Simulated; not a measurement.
Ge started on a N site in zincblende BN, 64 atoms, charge 0

Theory: DFT, PBEsol, PAW, plane waves.

Command:

```sh
dft run in.yaml --threads 8 --pin off --max-ram 118750MiB --runs-dir r --events-out ev --progress --plain --backend cuda --devices 0,
```

The input less its lattice and atoms (starting moments on atoms near the defect: 1 μB in all):

```yaml
crystal:
  symmetry: { detect: false }
kpoints:
  mp_grid: { grid: [1, 1, 1], shift: [0.25, 0.25, 0.25] }
hamiltonian:
  xc: pbesol
magnetization:
  spin_polarized: true
scf:
  occupations: { method: fermi_dirac, width: 0.01 }
relax:
  f_tol: 0.03
  max_steps: 80
  escape_saddle: false
  adjacent_minimum: "off"
output:
  forces: true
  eigenvalues: true
  populations: true
```

Start:

```
B N Ge
1.0
     7.21159    0.00000    0.00000
     0.00000    7.21159    0.00000
     0.00000    0.00000    7.21159
B N Ge
32 31 1
Direct
  0.00305 0.99312 0.00122
  0.00288 0.99854 0.50391
  0.99978 0.50046 0.00032
  0.99964 0.49587 0.50418
  0.49488 0.99912 0.00103
  0.49825 0.00219 0.50088
  0.50065 0.50099 0.99810
  0.49789 0.50160 0.50029
  0.24985 0.24758 0.00145
  0.24958 0.24853 0.49993
  0.25400 0.74553 0.00280
  0.24898 0.75164 0.50401
  0.74737 0.24791 0.00243
  0.74879 0.24669 0.50246
  0.74518 0.74689 0.99336
  0.75383 0.74860 0.49951
  0.25295 0.99856 0.25007
  0.25083 0.99799 0.74857
  0.25223 0.49831 0.25212
  0.25105 0.50094 0.75084
  0.75165 0.99845 0.25152
  0.75286 0.00082 0.74872
  0.74252 0.49968 0.25278
  0.74976 0.49927 0.74746
  0.99965 0.24783 0.25113
  0.00407 0.25393 0.75324
  0.99488 0.75132 0.25056
  0.99901 0.74594 0.75007
  0.50145 0.24579 0.25024
  0.49897 0.24698 0.74814
  0.49845 0.75030 0.24567
  0.49864 0.75150 0.74759
  0.12478 0.12460 0.12501
  0.13024 0.12497 0.62645
  0.12525 0.61971 0.12777
  0.12327 0.62450 0.62868
  0.62603 0.12221 0.11965
  0.62423 0.12226 0.62368
  0.62346 0.62852 0.12548
  0.37666 0.37837 0.12646
  0.37759 0.37704 0.62644
  0.37404 0.87390 0.12329
  0.37669 0.87331 0.62204
  0.87491 0.37770 0.12421
  0.87539 0.37341 0.62616
  0.87491 0.87752 0.12389
  0.87637 0.87619 0.61701
  0.37209 0.12954 0.37074
  0.37386 0.12150 0.87491
  0.37271 0.62193 0.37874
  0.37305 0.62171 0.87077
  0.87338 0.12569 0.37445
  0.87498 0.12868 0.87442
  0.87147 0.62290 0.37397
  0.87197 0.62127 0.86952
  0.12442 0.37760 0.37698
  0.11943 0.37102 0.88108
  0.12717 0.87645 0.37844
  0.12770 0.87661 0.87114
  0.62529 0.37332 0.37366
  0.62170 0.37795 0.87391
  0.62251 0.87629 0.37584
  0.62531 0.87460 0.87151
  0.62352 0.62652 0.62272
```

Steps:

```json
{"step": "start", "energy less the first (eV)": "0.000", "largest force component (eV/Å)": "10.313"}
{"step": "1", "energy less the first (eV)": "-7.433", "largest force component (eV/Å)": "4.523"}
{"step": "2", "energy less the first (eV)": "-8.614", "largest force component (eV/Å)": "5.240"}
{"step": "3", "energy less the first (eV)": "-9.352", "largest force component (eV/Å)": "0.711"}
{"step": "4", "energy less the first (eV)": "-9.409", "largest force component (eV/Å)": "0.231"}
{"step": "5", "energy less the first (eV)": "-9.416", "largest force component (eV/Å)": "0.048"}
{"step": "6", "energy less the first (eV)": "-9.416", "largest force component (eV/Å)": "0.013"}
```

A structure on the way, about -8.61 eV from the start:

```
B N Ge
1.0
     7.21159    0.00000    0.00000
     0.00000    7.21159    0.00000
     0.00000    0.00000    7.21159
B N Ge
32 31 1
Direct
  0.99884 0.99928 0.00015
  0.00298 0.00189 0.50158
  0.00275 0.50024 0.00284
  0.00473 0.49717 0.49780
  0.49947 0.00495 0.00501
  0.49732 0.00085 0.50307
  0.49739 0.50222 0.00133
  0.48630 0.47217 0.47234
  0.24925 0.24965 0.99972
  0.24651 0.24541 0.49903
  0.24599 0.75035 0.00361
  0.24921 0.74950 0.49929
  0.75032 0.24867 0.00000
  0.74856 0.24784 0.49658
  0.74791 0.75211 0.00067
  0.77959 0.76184 0.48648
  0.24921 0.99913 0.25029
  0.24549 0.00390 0.75115
  0.24682 0.49843 0.24569
  0.24879 0.49920 0.75006
  0.75000 0.99917 0.24971
  0.74836 0.00072 0.75297
  0.74860 0.49610 0.24789
  0.77997 0.48550 0.76136
  0.99898 0.24889 0.24931
  0.00340 0.24623 0.74909
  0.00316 0.74769 0.24663
  0.00430 0.75081 0.75143
  0.49927 0.24458 0.24459
  0.49712 0.24764 0.74660
  0.49738 0.74569 0.24841
  0.48430 0.77821 0.77676
  0.12447 0.12433 0.12502
  0.12441 0.12479 0.62505
  0.12449 0.62462 0.12497
  0.12631 0.62470 0.62509
  0.62483 0.12466 0.12517
  0.62497 0.12444 0.62520
  0.62492 0.62472 0.12467
  0.37461 0.37337 0.12376
  0.36853 0.36672 0.62043
  0.37456 0.87552 0.12624
  0.36640 0.88445 0.62960
  0.87534 0.37434 0.12402
  0.88169 0.36999 0.62222
  0.87513 0.87393 0.12569
  0.88055 0.87782 0.62748
  0.37474 0.12320 0.37401
  0.37429 0.12588 0.87630
  0.36848 0.62078 0.36645
  0.36749 0.62899 0.88341
  0.87547 0.12323 0.37504
  0.87549 0.12490 0.87522
  0.88094 0.62162 0.37131
  0.88043 0.62700 0.87843
  0.12537 0.37244 0.37301
  0.12480 0.37426 0.87515
  0.12483 0.87459 0.37462
  0.12487 0.87612 0.87731
  0.62567 0.36118 0.36153
  0.62534 0.37999 0.86939
  0.62499 0.86877 0.38060
  0.62515 0.88862 0.88886
  0.59607 0.62474 0.62695
```

End:

```xyz
64
Lattice="7.2116 0.0000 0.0000 0.0000 7.2116 0.0000 0.0000 0.0000 7.2116" Properties=species:S:1:pos:R:3 pbc="T T T"
B     7.2078    7.2083    0.0004
B     0.0209    0.0177    3.6047
B     0.0208    3.6010    0.0213
B     0.0182    3.5927    3.5970
B     3.6016    0.0178    0.0215
B     3.5919    0.0020    3.6110
B     3.5924    3.6072    0.0053
B     3.4478    3.4412    3.4449
B     1.8007    1.7986    7.2093
B     1.7767    1.7725    3.6022
B     1.7743    5.4045    0.0247
B     1.7918    5.4073    3.6005
B     5.4106    1.7818    0.0138
B     5.4034    1.7871    3.5946
B     5.4030    5.4125    0.0079
B     5.6076    5.5434    3.4649
B     1.8006    7.2057    1.8022
B     1.7739    0.0214    5.4080
B     1.7768    3.5985    1.7762
B     1.7919    3.5967    5.4110
B     5.4105    0.0101    1.7853
B     5.4029    0.0046    5.4165
B     5.4030    3.5906    1.7908
B     5.6080    3.4613    5.5450
B     7.2086    1.7955    1.7992
B     0.0231    1.7725    5.4063
B     0.0227    5.4028    1.7765
B     0.0165    5.4105    5.4146
B     3.6018    1.7745    1.7781
B     3.5919    1.7909    5.4009
B     3.5917    5.3968    1.7946
B     3.4509    5.5617    5.5630
N     0.8995    0.8982    0.9019
N     0.8949    0.8982    4.5058
N     0.8949    4.5021    0.9021
N     0.9041    4.5042    4.5080
N     4.5023    0.8978    0.9017
N     4.5055    0.8984    4.5078
N     4.5055    4.5040    0.9020
N     2.6991    2.6953    0.8940
N     2.6447    2.6439    4.4971
N     2.6981    6.3125    0.9101
N     2.6422    6.3674    4.5186
N     6.3122    2.6967    0.9015
N     6.3648    2.6546    4.5072
N     6.3120    6.3103    0.9018
N     6.3604    6.3508    4.5087
N     2.6990    0.8905    2.6988
N     2.6981    0.9064    6.3163
N     2.6447    4.4934    2.6477
N     2.6430    4.5149    6.3699
N     6.3122    0.8976    2.7004
N     6.3122    0.8980    6.3142
N     6.3633    4.5032    2.6598
N     6.3610    4.5046    6.3548
N     0.8972    2.6913    2.6949
N     0.9019    2.6955    6.3155
N     0.9016    6.3117    2.6993
N     0.8955    6.3167    6.3204
N     4.4968    2.6418    2.6456
N     4.5082    2.6822    6.3295
N     4.5079    6.3255    2.6865
N     4.4981    6.3655    6.3690
Ge    4.4632    4.5014    4.5069
```

The calculation finished and met its thresholds.

Time: 18 s of wall time on one NVIDIA GB300 with 8 processor threads, on a host shared with other runs; peak host memory 1.7 GiB.

Question: How much energy did the relaxation gain, and which atom moved most?

Answer: 9.42 eV in 6 steps, from a start with small random displacements; atom 24 (B) moved 0.29 Å, the median atom 0.04 Å (drift of the whole cell removed).

The moment started at 1 μB and ended at 1.0 μB; no other spin state is shown. The one k point has no symmetry partners, which can distort the end along one axis.
